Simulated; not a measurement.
# Zr/AlN/Mg: conductance against the thickness of the layer, part 5 of 7

Aim: the conductance of Zr/AlN/Mg junctions as the barrier thickens. The lower electrode is Zr hcp(0001), the upper one Mg hcp(0001); the barrier is AlN zinc blende(111) (whole bilayers). In the first transport cell, after relaxation, the nearest pair of electrode and barrier is Zr–N at 2.12 Å, along the normal, at the lower face and Mg–Al at 3.18 Å, at a slant, at the upper one. All share a net of side 3.23 Å, which strains the lower electrode by +0.0 %, the upper one by +1.2 % and the barrier by +3.8 %, against typed lattice constants near PBE's. The first steps treat the bulk electrodes alone.

PBE DFT, plane waves, PAW files (the session's first sound run).

So far, transmission at the Fermi level (a spin, zone mean): step 5 (transmission over a wide range of energy) 0.00133; step 6 (conductance, atomic planes in the barrier 4, gap between the electrodes 7.79 Å) 0.0115; step 7 (conductance, 28 atoms) 0.00335. Also channels of the lower lead: step 5 0.778; step 7 0.671.

## (8) Conductance, atomic planes in the barrier 8, gap between the electrodes 12.81 Å

Level of this step: PBE DFT, plane waves, PAW files; ballistic transmission by layer matching between semi-infinite leads.

System of this step: Zr/AlN/Mg. The cell holds 30 atoms: 11 Zr, 4 N, 4 Al and 11 Mg. Cell: a = 3.230 Å, b = 3.230 Å, c = 78.627 Å, α = 90.0°, β = 90.0°, γ = 120.0°. Regions: left electrode, 11 atoms (11 Zr); barrier, 8 atoms (4 N and 4 Al); right electrode, 11 atoms (11 Mg). Vacuum lies along c.

Barrier layers are added or taken out in the middle, and the relaxed faces stay.

The input, input.yaml:

```yaml
crystal:
  lattice:
    - [3.23, 0.0, 0.0]
    - [-1.615, 2.7972620542, 0.0]
    - [0.0, 0.0, 78.6267724021]
  atoms:
    - { symbol: Zr, position: [0.33333333, 0.66666667, 0.0890281998] }
    - { symbol: Zr, position: [0.0, 0.0, 0.1219584358] }
    - { symbol: Zr, position: [0.33333333, 0.66666667, 0.1548886719] }
    - { symbol: Zr, position: [0.0, 0.0, 0.187818908] }
    - { symbol: Zr, position: [0.33333333, 0.66666667, 0.2207491441] }
    - { symbol: Zr, position: [0.0, 0.0, 0.2536793801] }
    - { symbol: Zr, position: [0.33333333, 0.66666667, 0.2866096162] }
    - { symbol: Zr, position: [0.0, 0.0, 0.3195398523] }
    - { symbol: Zr, position: [0.33333333, 0.66666667, 0.3524700883] }
    - { symbol: Zr, position: [0.0, 0.0, 0.3854003244] }
    - { symbol: Zr, position: [0.33333333, 0.66666667, 0.4205778141] }
    - { symbol: "N", position: [0.33333333, 0.66666667, 0.4475254353] }
    - { symbol: Al, position: [0.66666667, 0.33333333, 0.4545180985] }
    - { symbol: "N", position: [0.66666667, 0.33333333, 0.4789320114] }
    - { symbol: Al, position: [0.0, 0.0, 0.4864258209] }
    - { symbol: "N", position: [0.0, 0.0, 0.5108455978] }
    - { symbol: Al, position: [0.33333333, 0.66666667, 0.5183394073] }
    - { symbol: "N", position: [0.33333333, 0.66666667, 0.5427591843] }
    - { symbol: Al, position: [0.66666667, 0.33333333, 0.5506906767] }
    - { symbol: Mg, position: [0.0, 0.0, 0.5835230731] }
    - { symbol: Mg, position: [0.66666667, 0.33333333, 0.6165427854] }
    - { symbol: Mg, position: [0.0, 0.0, 0.6492571204] }
    - { symbol: Mg, position: [0.66666667, 0.33333333, 0.6819714554] }
    - { symbol: Mg, position: [0.0, 0.0, 0.7146857904] }
    - { symbol: Mg, position: [0.66666667, 0.33333333, 0.7474001254] }
    - { symbol: Mg, position: [0.0, 0.0, 0.7801144603] }
    - { symbol: Mg, position: [0.66666667, 0.33333333, 0.8128287953] }
    - { symbol: Mg, position: [0.0, 0.0, 0.8455431303] }
    - { symbol: Mg, position: [0.66666667, 0.33333333, 0.8782574653] }
    - { symbol: Mg, position: [0.0, 0.0, 0.9109718002] }
kpoints:
  mp_grid: { grid: [12, 12, 1] }
scf:
  occupations: { method: fermi_dirac, width: 0.1 }
  max_iter: 150
hamiltonian:
  xc: pbe
output:
  transmission:
    kmesh: [30, 30]
    e_range: [-0.26, 0.27]
    de: 0.0375
    leads: [[4, 6], [24, 26]]
```

Started as:

```sh
dft run input.yaml --threads 4 --pin off --max-ram 12288MiB --backend cpu --events-out ev --progress --plain --runs-dir out
```

Numbers of over 12 decimals in the logs are rounded to 6 here.

What it wrote:

```text
[...]
Crystal: 30 atoms, lattice volume = 710.405 Å³
Basis set: ecut = 420 eV, 14135 PW (Γ)
Bands: 167, of which v1, the nominal top of the filled ones, is band 137 counted from 1 (136 counted from 0)
Symmetry: 6 space group operations
[...]
k-points: 19 of 144 (time reversal used)
[...]
channels       : 6.711111e-1 a spin
[...]
slowest decay  : 0.0157 /Å at (0.2333, 0.2000)
[...]
filled         : 33.3 meV under the level at which it is neutral
    channels       : 9.011111e-1 a spin
[...]
slowest decay  : 0.0031 /Å at (0.2333, 0.1000)
  junction   : crystal 0 to crystal 1, 20.54 to 56.78 Å
    transmission   : 2.428097e-4 a spin
[...]
resistance     : 4.6649e0 Ω µm² beyond half of each lead's own
[key lines of the parts left out:]
SCF converged after 10 iterations
Free energy (F): -70878.457555 eV
Fermi energy:    7.570959 eV
```

It took 6.9 min on 4 threads of Arm Neoverse V1, shared host; peak memory 3.3 GiB.

G = 2.1e11 S/m² (1/G = 4.67 Ω µm²), 0.093 times the step before of this kind. Apart from band edges and resonances, the largest error estimate is 23 %, from the leads' potential steps. For edges and narrow resonances that could lie between the energies solved the program puts 24 %, while dropping every other energy moves G by 2.6 %. In the worse lead the potential repeats within 24.4 meV, which the program lets pass, though it still puts 23 % of error on the junction's conductance through them.

## (9) Conductance on a fine mesh, atomic planes in the barrier 12, gap between the electrodes 17.83 Å

System of this step: Zr/AlN/Mg. The cell holds 34 atoms: 11 Zr, 6 N, 6 Al and 11 Mg. Its edges and angles: a = 3.230 Å, b = 3.230 Å, c = 83.645 Å, α = 90.0°, β = 90.0°, γ = 120.0°. Regions: left electrode, 11 atoms (11 Zr); barrier, 12 atoms (6 N and 6 Al); right electrode, 11 atoms (11 Mg). Vacuum lies along c.

Barrier layers are added or taken out in the middle, and the relaxed faces stay.

The input, input.yaml:

```yaml
crystal:
  lattice:
    - [3.23, 0.0, 0.0]
    - [-1.615, 2.7972620542, 0.0]
    - [0.0, 0.0, 83.6452969939]
  atoms:
    - { symbol: Zr, position: [0.33333333, 0.66666667, 0.0836867134] }
    - { symbol: Zr, position: [0.0, 0.0, 0.1146412114] }
    - { symbol: Zr, position: [0.33333333, 0.66666667, 0.1455957094] }
    - { symbol: Zr, position: [0.0, 0.0, 0.1765502074] }
    - { symbol: Zr, position: [0.33333333, 0.66666667, 0.2075047054] }
    - { symbol: Zr, position: [0.0, 0.0, 0.2384592033] }
    - { symbol: Zr, position: [0.33333333, 0.66666667, 0.2694137013] }
    - { symbol: Zr, position: [0.0, 0.0, 0.3003681993] }
    - { symbol: Zr, position: [0.33333333, 0.66666667, 0.3313226973] }
    - { symbol: Zr, position: [0.0, 0.0, 0.3622771953] }
    - { symbol: Zr, position: [0.33333333, 0.66666667, 0.3953441168] }
    - { symbol: "N", position: [0.33333333, 0.66666667, 0.420674943] }
    - { symbol: Al, position: [0.66666667, 0.33333333, 0.4272480626] }
    - { symbol: "N", position: [0.66666667, 0.33333333, 0.4501971971] }
    - { symbol: Al, position: [0.0, 0.0, 0.4572413953] }
    - { symbol: "N", position: [0.0, 0.0, 0.4801960421] }
    - { symbol: Al, position: [0.33333333, 0.66666667, 0.4872402403] }
    - { symbol: "N", position: [0.33333333, 0.66666667, 0.510194887] }
    - { symbol: Al, position: [0.66666667, 0.33333333, 0.5172390852] }
    - { symbol: "N", position: [0.66666667, 0.33333333, 0.540193732] }
    - { symbol: Al, position: [0.0, 0.0, 0.5472379302] }
    - { symbol: "N", position: [0.0, 0.0, 0.5701925769] }
    - { symbol: Al, position: [0.33333333, 0.66666667, 0.5776481981] }
    - { symbol: Mg, position: [0.66666667, 0.33333333, 0.6085107266] }
    - { symbol: Mg, position: [0.33333333, 0.66666667, 0.6395493325] }
    - { symbol: Mg, position: [0.66666667, 0.33333333, 0.6703008829] }
    - { symbol: Mg, position: [0.33333333, 0.66666667, 0.7010524334] }
    - { symbol: Mg, position: [0.66666667, 0.33333333, 0.7318039839] }
    - { symbol: Mg, position: [0.33333333, 0.66666667, 0.7625555343] }
    - { symbol: Mg, position: [0.66666667, 0.33333333, 0.7933070848] }
    - { symbol: Mg, position: [0.33333333, 0.66666667, 0.8240586352] }
    - { symbol: Mg, position: [0.66666667, 0.33333333, 0.8548101857] }
    - { symbol: Mg, position: [0.33333333, 0.66666667, 0.8855617361] }
    - { symbol: Mg, position: [0.66666667, 0.33333333, 0.9163132866] }
kpoints:
  mp_grid: { grid: [12, 12, 1] }
scf:
  occupations: { method: fermi_dirac, width: 0.1 }
  max_iter: 150
hamiltonian:
  xc: pbe
output:
  transmission:
    kmesh: [30, 30]
    e_range: [-0.26, 0.27]
    de: 0.0375
    leads: [[4, 6], [28, 30]]
```

What it wrote:

```text
[...]
Crystal: 34 atoms, lattice volume = 755.748 Å³
Basis set: ecut = 420 eV, 15039 PW (Γ)
Bands: 179, of which v1, the nominal top of the filled ones, is band 145 counted from 1 (144 counted from 0)
Symmetry: 6 space group operations
[...]
k-points: 19 of 144 (time reversal used)
[...]
channels       : 6.711111e-1 a spin
[...]
slowest decay  : 0.0158 /Å at (0.2333, 0.2000)
[...]
filled         : 34.6 meV under the level at which it is neutral
    channels       : 8.877778e-1 a spin
[...]
slowest decay  : 0.0012 /Å at (0.2000, 0.0667)
  junction   : crystal 0 to crystal 1, 20.54 to 60.62 Å
    transmission   : 9.335382e-6 a spin
[...]
resistance     : 1.2405e2 Ω µm² beyond half of each lead's own
[key lines of the parts left out:]
SCF converged after 11 iterations
Free energy (F): -72726.714515 eV
Fermi energy:    7.627635 eV
```

The job ended after 7.6 min (4 threads; peak memory 3.8 GiB; 22 min of CPU time).

One spin. The transmission, zone mean by energy, zero at the Fermi level:

| energy (eV) | transmission, zone mean |
| --- | --- |
| -0.260 | 1.3e-5 |
| -0.223 | 1.5e-5 |
| -0.185 | 1.0e-5 |
| -0.147 | 9.4e-6 |
| -0.110 | 9.4e-6 |
| -0.072 | 9.3e-6 |
| -0.035 | 9.0e-6 |
| 0.003 | 9.3e-6 |
| 0.040 | 9.5e-6 |
| 0.077 | 9.6e-6 |
| 0.115 | 1.1e-5 |
| 0.152 | 1.2e-5 |
| 0.190 | 1.5e-5 |
| 0.228 | 1.9e-5 |
| 0.265 | 2.2e-5 |

G = 8.1e9 S/m² (1/G = 124 Ω µm²), 0.038 times the step before of this kind. Apart from band edges and resonances, the largest error estimate is 12 %, from the leads' potential steps. For edges and narrow resonances that could lie between the energies solved the program puts 208 %, while dropping every other energy moves G by 0.8 %. In the worse lead the potential repeats within 24.4 meV, which the program lets pass, though it still puts 12 % of error on the junction's conductance through them.

## (10) Conductance, atomic planes in the barrier 14, gap between the electrodes 20.34 Å

System of this step: Zr/AlN/Mg. The cell holds 36 atoms: 11 Zr, 7 N, 7 Al and 11 Mg. Cell: a = 3.230 Å, b = 3.230 Å, c = 86.155 Å, α = 90.0°, β = 90.0°, γ = 120.0°. Regions: left electrode, 11 atoms (11 Zr); barrier, 14 atoms (7 N and 7 Al); right electrode, 11 atoms (11 Mg). Vacuum lies along c.

Barrier layers are added or taken out in the middle, and the relaxed faces stay.

The input, input.yaml:

```yaml
crystal:
  lattice:
    - [3.23, 0.0, 0.0]
    - [-1.615, 2.7972620542, 0.0]
    - [0.0, 0.0, 86.1545592898]
  atoms:
    - { symbol: Zr, position: [0.33333333, 0.66666667, 0.0812493275] }
    - { symbol: Zr, position: [0.0, 0.0, 0.1113022718] }
    - { symbol: Zr, position: [0.33333333, 0.66666667, 0.1413552162] }
    - { symbol: Zr, position: [0.0, 0.0, 0.1714081605] }
    - { symbol: Zr, position: [0.33333333, 0.66666667, 0.2014611049] }
    - { symbol: Zr, position: [0.0, 0.0, 0.2315140493] }
    - { symbol: Zr, position: [0.33333333, 0.66666667, 0.2615669936] }
    - { symbol: Zr, position: [0.0, 0.0, 0.291619938] }
    - { symbol: Zr, position: [0.33333333, 0.66666667, 0.3216728824] }
    - { symbol: Zr, position: [0.0, 0.0, 0.3517258267] }
    - { symbol: Zr, position: [0.33333333, 0.66666667, 0.3838296701] }
    - { symbol: "N", position: [0.33333333, 0.66666667, 0.4084227328] }
    - { symbol: Al, position: [0.66666667, 0.33333333, 0.4148044094] }
    - { symbol: "N", position: [0.66666667, 0.33333333, 0.4370851475] }
    - { symbol: Al, position: [0.0, 0.0, 0.4439241826] }
    - { symbol: "N", position: [0.0, 0.0, 0.4662102724] }
    - { symbol: Al, position: [0.33333333, 0.66666667, 0.4730493074] }
    - { symbol: "N", position: [0.33333333, 0.66666667, 0.4953353972] }
    - { symbol: Al, position: [0.66666667, 0.33333333, 0.5021744323] }
    - { symbol: "N", position: [0.66666667, 0.33333333, 0.5244605221] }
    - { symbol: Al, position: [0.0, 0.0, 0.5312995571] }
    - { symbol: "N", position: [0.0, 0.0, 0.5535856469] }
    - { symbol: Al, position: [0.33333333, 0.66666667, 0.560424682] }
    - { symbol: "N", position: [0.33333333, 0.66666667, 0.5827107718] }
    - { symbol: Al, position: [0.66666667, 0.33333333, 0.5899492471] }
    - { symbol: Mg, position: [0.0, 0.0, 0.6199129006] }
    - { symbol: Mg, position: [0.66666667, 0.33333333, 0.6500475032] }
    - { symbol: Mg, position: [0.0, 0.0, 0.6799034109] }
    - { symbol: Mg, position: [0.66666667, 0.33333333, 0.7097593186] }
    - { symbol: Mg, position: [0.0, 0.0, 0.7396152263] }
    - { symbol: Mg, position: [0.66666667, 0.33333333, 0.769471134] }
    - { symbol: Mg, position: [0.0, 0.0, 0.7993270417] }
    - { symbol: Mg, position: [0.66666667, 0.33333333, 0.8291829494] }
    - { symbol: Mg, position: [0.0, 0.0, 0.8590388571] }
    - { symbol: Mg, position: [0.66666667, 0.33333333, 0.8888947648] }
    - { symbol: Mg, position: [0.0, 0.0, 0.9187506725] }
kpoints:
  mp_grid: { grid: [12, 12, 1] }
scf:
  occupations: { method: fermi_dirac, width: 0.1 }
  max_iter: 150
hamiltonian:
  xc: pbe
output:
  transmission:
    kmesh: [30, 30]
    e_range: [-0.26, 0.27]
    de: 0.0375
    leads: [[4, 6], [30, 32]]
```

What it wrote:

```text
[...]
Crystal: 36 atoms, lattice volume = 778.420 Å³
Basis set: ecut = 420 eV, 15479 PW (Γ)
Bands: 185, of which v1, the nominal top of the filled ones, is band 149 counted from 1 (148 counted from 0)
Symmetry: 6 space group operations
[...]
k-points: 19 of 144 (time reversal used)
[...]
channels       : 6.711111e-1 a spin
[...]
slowest decay  : 0.0048 /Å at (0.2333, 0.2000)
[...]
filled         : 34.6 meV under the level at which it is neutral
    channels       : 8.877778e-1 a spin
[...]
slowest decay  : 0.0013 /Å at (0.2000, 0.0667)
  junction   : crystal 0 to crystal 1, 19.35 to 63.13 Å
    transmission   : 2.320168e-6 a spin
[...]
resistance     : 5.2106e2 Ω µm² beyond half of each lead's own
[key lines of the parts left out:]
SCF converged after 11 iterations
Free energy (F): -73650.842471 eV
Fermi energy:    7.653453 eV
```

Elapsed: 9.3 min, on 4 threads; peak memory 4 GiB; 25 min of CPU time.

One spin. Table of transmission, zone mean by energy, zero at the Fermi level:

```csv
energy (eV),"transmission, zone mean"
-0.260,2.7e-6
-0.223,3.2e-6
-0.185,2.0e-6
-0.147,1.8e-6
-0.110,2.0e-6
-0.072,2.0e-6
-0.035,2.0e-6
0.003,2.3e-6
0.040,2.3e-6
0.077,2.4e-6
0.115,2.8e-6
0.152,3.0e-6
0.190,3.5e-6
0.228,4.5e-6
0.265,4.9e-6
```

G = 1.9e9 S/m² (1/G = 521 Ω µm²), 0.24 times the step before of this kind. Apart from band edges and resonances, the largest error estimate is 42 %, from the leads' potential steps. For edges and narrow resonances that could lie between the energies solved the program puts 46 %, while dropping every other energy moves G by 2.1 %. In the worse lead the potential repeats within 68 meV, which the program flags as too much for a lead, so G carries that doubt.

## (11) Conductance, atomic planes in the barrier 16, gap between the electrodes 22.85 Å

System of this step: Zr/AlN/Mg. The cell holds 38 atoms: 11 Zr, 8 N, 8 Al and 11 Mg. Cell: a = 3.230 Å, b = 3.230 Å, c = 88.664 Å, α = 90.0°, β = 90.0°, γ = 120.0°. Regions: left electrode, 11 atoms (11 Zr); barrier, 16 atoms (8 N and 8 Al); right electrode, 11 atoms (11 Mg). Vacuum lies along c.

Barrier layers are added or taken out in the middle, and the relaxed faces stay.

The input, input.yaml:

```yaml
crystal:
  lattice:
    - [3.23, 0.0, 0.0]
    - [-1.615, 2.7972620542, 0.0]
    - [0.0, 0.0, 88.6638215856]
  atoms:
    - { symbol: Zr, position: [0.33333333, 0.66666667, 0.0789499017] }
    - { symbol: Zr, position: [0.0, 0.0, 0.1081523219] }
    - { symbol: Zr, position: [0.33333333, 0.66666667, 0.1373547422] }
    - { symbol: Zr, position: [0.0, 0.0, 0.1665571624] }
    - { symbol: Zr, position: [0.33333333, 0.66666667, 0.1957595826] }
    - { symbol: Zr, position: [0.0, 0.0, 0.2249620029] }
    - { symbol: Zr, position: [0.33333333, 0.66666667, 0.2541644231] }
    - { symbol: Zr, position: [0.0, 0.0, 0.2833668433] }
    - { symbol: Zr, position: [0.33333333, 0.66666667, 0.3125692635] }
    - { symbol: Zr, position: [0.0, 0.0, 0.3417716838] }
    - { symbol: Zr, position: [0.33333333, 0.66666667, 0.3729669608] }
    - { symbol: "N", position: [0.33333333, 0.66666667, 0.3968640187] }
    - { symbol: Al, position: [0.66666667, 0.33333333, 0.4030650884] }
    - { symbol: "N", position: [0.66666667, 0.33333333, 0.4247152625] }
    - { symbol: Al, position: [0.0, 0.0, 0.431360747] }
    - { symbol: "N", position: [0.0, 0.0, 0.4530161213] }
    - { symbol: Al, position: [0.33333333, 0.66666667, 0.4596616058] }
    - { symbol: "N", position: [0.33333333, 0.66666667, 0.4813169801] }
    - { symbol: Al, position: [0.66666667, 0.33333333, 0.4879624646] }
    - { symbol: "N", position: [0.66666667, 0.33333333, 0.5096178389] }
    - { symbol: Al, position: [0.0, 0.0, 0.5162633234] }
    - { symbol: "N", position: [0.0, 0.0, 0.5379186977] }
    - { symbol: Al, position: [0.33333333, 0.66666667, 0.5445641822] }
    - { symbol: "N", position: [0.33333333, 0.66666667, 0.5662195565] }
    - { symbol: Al, position: [0.66666667, 0.33333333, 0.572865041] }
    - { symbol: "N", position: [0.66666667, 0.33333333, 0.5945204153] }
    - { symbol: Al, position: [0.0, 0.0, 0.6015540356] }
    - { symbol: Mg, position: [0.33333333, 0.66666667, 0.6306696919] }
    - { symbol: Mg, position: [0.0, 0.0, 0.6599514594] }
    - { symbol: Mg, position: [0.33333333, 0.66666667, 0.6889624193] }
    - { symbol: Mg, position: [0.0, 0.0, 0.7179733791] }
    - { symbol: Mg, position: [0.33333333, 0.66666667, 0.746984339] }
    - { symbol: Mg, position: [0.0, 0.0, 0.7759952989] }
    - { symbol: Mg, position: [0.33333333, 0.66666667, 0.8050062588] }
    - { symbol: Mg, position: [0.0, 0.0, 0.8340172187] }
    - { symbol: Mg, position: [0.33333333, 0.66666667, 0.8630281785] }
    - { symbol: Mg, position: [0.0, 0.0, 0.8920391384] }
    - { symbol: Mg, position: [0.33333333, 0.66666667, 0.9210500983] }
kpoints:
  mp_grid: { grid: [12, 12, 1] }
scf:
  occupations: { method: fermi_dirac, width: 0.1 }
  max_iter: 150
hamiltonian:
  xc: pbe
output:
  transmission:
    kmesh: [30, 30]
    e_range: [-0.26, 0.27]
    de: 0.0375
    leads: [[4, 6], [32, 34]]
```

What it wrote:

```text
[...]
Crystal: 38 atoms, lattice volume = 801.091 Å³
Basis set: ecut = 420 eV, 15957 PW (Γ)
Bands: 191, of which v1, the nominal top of the filled ones, is band 153 counted from 1 (152 counted from 0)
Symmetry: 6 space group operations
[...]
k-points: 19 of 144 (time reversal used)
[...]
channels       : 6.711111e-1 a spin
[...]
slowest decay  : 0.0052 /Å at (0.2333, 0.2000)
[...]
filled         : 34.7 meV under the level at which it is neutral
    channels       : 8.877778e-1 a spin
[...]
slowest decay  : 0.0013 /Å at (0.2000, 0.0667)
  junction   : crystal 0 to crystal 1, 19.35 to 65.64 Å
    transmission   : 4.918556e-7 a spin
[...]
resistance     : 2.3641e3 Ω µm² beyond half of each lead's own
[key lines of the parts left out:]
SCF converged after 12 iterations
Free energy (F): -74574.970154 eV
Fermi energy:    7.677728 eV
```

The job ended after 9.9 min (4 threads; peak memory 4.2 GiB).

One spin. Table of transmission, zone mean by energy, zero at the Fermi level:

```
energy (eV)  transmission, zone mean
     -0.260                   5.2e-7
     -0.223                   6.5e-7
     -0.185                   4.1e-7
     -0.147                   3.7e-7
     -0.110                   4.2e-7
     -0.072                   4.4e-7
     -0.035                   4.5e-7
      0.003                   4.9e-7
      0.040                   5.3e-7
      0.077                   5.6e-7
      0.115                   6.2e-7
      0.152                   6.8e-7
      0.190                   7.9e-7
      0.228                   9.7e-7
      0.265                   1.1e-6
```

G = 4.2e8 S/m² (1/G = 2364 Ω µm²), 0.22 times the step before of this kind. Apart from band edges and resonances, the largest error estimate is 29 %, from the leads' potential steps. For edges and narrow resonances that could lie between the energies solved the program puts 10919 %, while dropping every other energy moves G by 1.7 %. In the worse lead the potential repeats within 68 meV, which the program flags as too much for a lead, so G carries that doubt.

[end of part 5 of 7]

[Logs are printed without paths, hosts, clocks, repeated set-up lines and the standing remarks that a program may print on its own settings, such as how far it seeks lower states.]

[Hosts, paths, dates, database ids (printed as entryN), source tags and the programs' standing remarks are cut or masked in the printed files.]
